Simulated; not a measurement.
input.yaml

```yaml
crystal:
  lattice:
    - [0.0, 2.4626286587, 2.4626286587]
    - [2.4626286587, 0.0, 2.4626286587]
    - [2.4626286587, 2.4626286587, 0.0]
  atoms:
    - { symbol: Co, position: [0.125, 0.125, 0.125] }
    - { symbol: Co, position: [0.875, 0.875, 0.875] }
hamiltonian:
  xc: pbe
  pseudopotentials:
    kind: paw_fr
    paw:
      Co: "pseudopotentials/Co.paw"
basis:
  ecutwfc: 420
  fft_grid_basis: typed
kpoints:
  mp_grid: { grid: [11, 11, 11], shift: [0, 0, 0] }
magnetization:
  noncollinear: true
  spin_orbit: true
scf:
  occupations: { method: fermi_dirac, width: 0.1 }
```

and its output:

```
Engine: dft, x86_64-unknown-linux-gnu
Pseudopotentials: kind: paw_fr
Pseudopotential: Co, paw_fr, valence charge 17, recommended cutoff 420 eV (normal) 
Functional definition: PBE
  parameter kappa = 0.804
  parameter beta = 0.06672455060314922
  exchange = pbe_x(kappa = kappa, mu = beta*pi^2/3)
  correlation = pbe_c(beta = beta)
non-collinear run that drives no moment, with spin-orbit: no starting moment large enough to seed its density (crystal.atoms[].spin), no starting occupations that ask for one, no magnetisation constraint and no magnetic field, so the semilocal B_xc is pinned to zero
Crystal: 2 atoms, lattice volume = 29.869 Å³
Basis set: ecut = 420 eV, 561 PW (Γ)
Bands: 42, of which v1, the nominal top of the filled ones, is band 34 counted from 1 (33 counted from 0)
Symmetry: 48 space group operations + 48 with time reversal
Magnetic group: BNS 227.129 (UNI 1631), of the structure as read, at distance tolerance 3.1e-5 Å
k-points: 56 of 1331
Projection manifold: j_resolved (fully-relativistic pseudo-atomic orbitals)
Non-local potential: Co, projectors of the file, l = 0: 3, l = 1: 4, l = 2: 6, l = 3: 2
PAW form: soft (Blöchl's): semilocal exchange-correlation on the pseudo side does not see the compensation charge
PAW one-centre angular grid: Co, 590 points (default); XC on 64 Gauss nodes
Initial density: superposition of atomic densities (chi_scale 0.1, normalization cell)
Initial wavefunctions: pseudopotential atomic-orbital guess
Functional: x = pbe(κ = 0.804, μ = 0.2195149727645171), c = pbe(β = 0.06672455060314922)
SCF iter   1: F=—  HF=-10250.430688 eV  |F-HF|=—  |Δ(HF+E_count)|=         —  Δρ=6.44e-2  dr2=1.30e0  dr2_m=0.00e0 (ungated)  ethr=3.10e-3  |M|=0.00e0 ∫|m|=0.00e0 μB  |m|>n=0.0e0 m-floor=0.0e0 τ_xc=0.0e0  β_m=0.30  ⟨swp⟩=8.4  Hψ=5922  notcnv=0
spin=Noncollinear: Kerker preconditioning applied to the charge; magnetization (m_x, m_y, m_z) channels mix plain (no charge-response kernel on spin).
SCF iter   2: F=—  HF=-10250.283309 eV  |F-HF|=—  |Δ(HF+E_count)|=   1.47e-1  Δρ=3.34e-2  dr2=3.66e-1  dr2_m=0.00e0 (ungated)  ethr=3.10e-3  |M|=0.00e0 ∫|m|=0.00e0 μB  |m|>n=0.0e0 m-floor=0.0e0 τ_xc=0.0e0  β_m=0.38  ⟨swp⟩=2.2  Hψ=1652  notcnv=0
SCF iter   3: F=—  HF=-10250.219885 eV  |F-HF|=—  |Δ(HF+E_count)|=   6.34e-2  Δρ=2.31e-2  dr2=2.17e-1  dr2_m=0.00e0 (ungated)  ethr=1.08e-3  |M|=0.00e0 ∫|m|=0.00e0 μB  |m|>n=0.0e0 m-floor=0.0e0 τ_xc=0.0e0  β_m=0.50  ⟨swp⟩=2.0  Hψ=1298  notcnv=0
SCF iter   4: F=—  HF=-10250.151962 eV  |F-HF|=—  |Δ(HF+E_count)|=   6.79e-2  Δρ=6.28e-3  dr2=1.01e-2  dr2_m=0.00e0 (ungated)  ethr=6.39e-4  |M|=0.00e0 ∫|m|=0.00e0 μB  |m|>n=0.0e0 m-floor=0.0e0 τ_xc=0.0e0  β_m=0.76  ⟨swp⟩=2.1  Hψ=1867  notcnv=0
SCF iter   5: F=—  HF=-10250.157377 eV  |F-HF|=—  |Δ(HF+E_count)|=   5.42e-3  Δρ=7.16e-3  dr2=8.33e-3  dr2_m=0.00e0 (ungated)  ethr=2.97e-5  |M|=0.00e0 ∫|m|=0.00e0 μB  |m|>n=0.0e0 m-floor=0.0e0 τ_xc=0.0e0  β_m=0.88  ⟨swp⟩=2.0  Hψ=2325  notcnv=0
SCF iter   6: F=—  HF=-10250.156226 eV  |F-HF|=—  |Δ(HF+E_count)|=   1.15e-3  Δρ=5.06e-4  dr2=4.05e-5  dr2_m=0.00e0 (ungated)  ethr=2.45e-5  |M|=0.00e0 ∫|m|=0.00e0 μB  |m|>n=0.0e0 m-floor=0.0e0 τ_xc=0.0e0  β_m=0.87  ⟨swp⟩=2.1  Hψ=1600  notcnv=0
SCF iter   7: F=—  HF=-10250.156327 eV  |F-HF|=—  |Δ(HF+E_count)|=   1.01e-4  Δρ=8.26e-4  dr2=1.14e-4  dr2_m=0.00e0 (ungated)  ethr=1.19e-7  |M|=0.00e0 ∫|m|=0.00e0 μB  |m|>n=0.0e0 m-floor=0.0e0 τ_xc=0.0e0  β_m=0.87  ⟨swp⟩=2.0  Hψ=2149  notcnv=0
SCF iter   8: F=—  HF=-10250.156331 eV  |F-HF|=—  |Δ(HF+E_count)|=   3.59e-6  Δρ=1.07e-4  dr2=1.27e-6  dr2_m=0.00e0 (ungated)  ethr=1.19e-7  |M|=0.00e0 ∫|m|=0.00e0 μB  |m|>n=0.0e0 m-floor=0.0e0 τ_xc=0.0e0  β_m=0.93  ⟨swp⟩=2.0  Hψ=1700  notcnv=0
SCF iter   9: F=-10250.156332 eV  HF=-10250.156332 eV  |F-HF|=1.01e-8  |Δ(HF+E_count)|=   9.18e-7  Δρ=1.21e-5  dr2=2.16e-8  dr2_m=0.00e0 (ungated)  ethr=2.94e-10  |M|=0.00e0 ∫|m|=0.00e0 μB  |m|>n=0.0e0 m-floor=0.0e0 τ_xc=0.0e0  ⟨swp⟩=1.4  Hψ=3168  notcnv=0
SCF 1 converged in 9 iterations: F = -10250.156332 eV  dr2 = 2.16e-8
SCF converged after 9 iterations
Magnetization: |M| = 0.0000 μB,  M = (+0.0000, +0.0000, +0.0000) μB
Absolute magnetization: 0.0000 μB (∫|m|)
  site 0: m = (+0.0000, +0.0000, +0.0000) μB, |m| = 0.0000 μB  (R = 0.88 Å)
  site 1: m = (+0.0000, +0.0000, +0.0000) μB, |m| = 0.0000 μB  (R = 0.88 Å)
Free energy (F): -10250.156332 eV
Harris-Foulkes:  -10250.156332 eV  (|F-HF|=1.01e-8)
Internal energy: -10250.015025 eV  (E = F + TS)
E sigma→0 (E₀):  -10250.085678 eV
Entropy (-TS):   -0.141306 eV (-70.653 meV/atom)
Fermi energy:    12.402391 eV
--- Per-component energies (eV) ---
  E_band       = -702.577268
  E_kinetic    = 912.259416
  E_local      = -7211.706743  (includes V_loc(G=0)·N_el)
  E_nonlocal   = 912.954623
  E_hartree    = 3040.860465
  E_xc         = -316.202324
  E_vxc        = -407.867537  (∫ρ·V_xc dr)
  E_paw        = -3036.713486  (= ΣΔE_a)
  E_vpaw       = -989.926989  (= ΣTr[D̂ρ^β])
  E_aug_tail   = 0.000160  (compensation charges beyond the density's cutoff)
  E_ewald      = -4551.467138
  E_smearing   = -0.141306  (= −TS)
  E_closure    = -0.000000  (closes the sum)
  Σ components = -10250.156332   (vs F -10250.156332, Δ=0.00e0)
```

Command:

```sh
dft run input.yaml --threads 1 --pin off --max-ram 3584MiB --backend cpu --events-out ev --progress --plain --runs-dir out
```

On 1 thread of Intel(R) Xeon(R) Platinum 8259CL CPU @ 2.50GHz (Skylake/Cascade Lake) (shared host) this took about 16 s of wall time and 15 s of CPU time.
